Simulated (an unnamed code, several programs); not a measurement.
SrTe built on the CsCl prototype, relaxed with r2SCAN in the unnamed code (plane waves, PAW): it is cubic, Pm-3m (No. 221); a = 4.079 Å in the conventional setting, 33.93 Å³ an atom. Sr has 8 Te at 3.53 Å; Te has 8 Sr at 3.53 Å. The cell was then scaled with its shape and fractional coordinates held. (Calculated; spin-unpolarised; the phase may be known or hypothetical.)

| V (Å³/atom) | E (meV/atom) |
| --- | --- |
| 31.897 | 16.06 |
| 33.933 | 0.00 |
| 34.951 | 3.52 |
| 35.969 | 13.26 |

**Question.** Pass a cubic E = c₀ + c₁u + c₂u² + c₃u³, with u = V − 34.188 Å³, through these points.

**Answer.** c₀ = 0.24, c₁ = +1.809, c₂ = 3.402, c₃ = -0.1754 (meV and Å³).

**Question.** Where is the minimum, and what bulk modulus follows?

**Answer.** dE/du = 0 at u = -0.261, so V₀ = 33.93 Å³. B = V₀ d²E/dV² = 33.93 × (2c₂ + 6c₃u) = 33.93 × 7.079 = 240 meV/Å³, and 1 meV/Å³ is 0.16022 GPa: 38 GPa. A third-order Birch-Murnaghan fit to all five points gives 33.92 Å³ and 38 GPa.

**Question.** Predict the energy and the pressure at the withheld volume, 32.915 Å³.

**Answer.** With u = -1.273: E ≈ 3.81 meV and P = −dE/dV ≈ +1.23 GPa. The run gives 3.77 meV and, from its stress, +1.23 GPa.

Run times: 5 of the runs behind this (r2SCAN single point; inputs of 2 atoms) needed 2.3 to 2.8 s of wall time each (median 2.8 s), on 2 threads of Arm Neoverse V2. Launch command: `dft run input.yaml --threads 2 --pin off --max-ram 2764MiB --backend cpu --events-out ev --progress --plain --runs-dir out`. The hosts were shared, and the unnamed code was a development build.
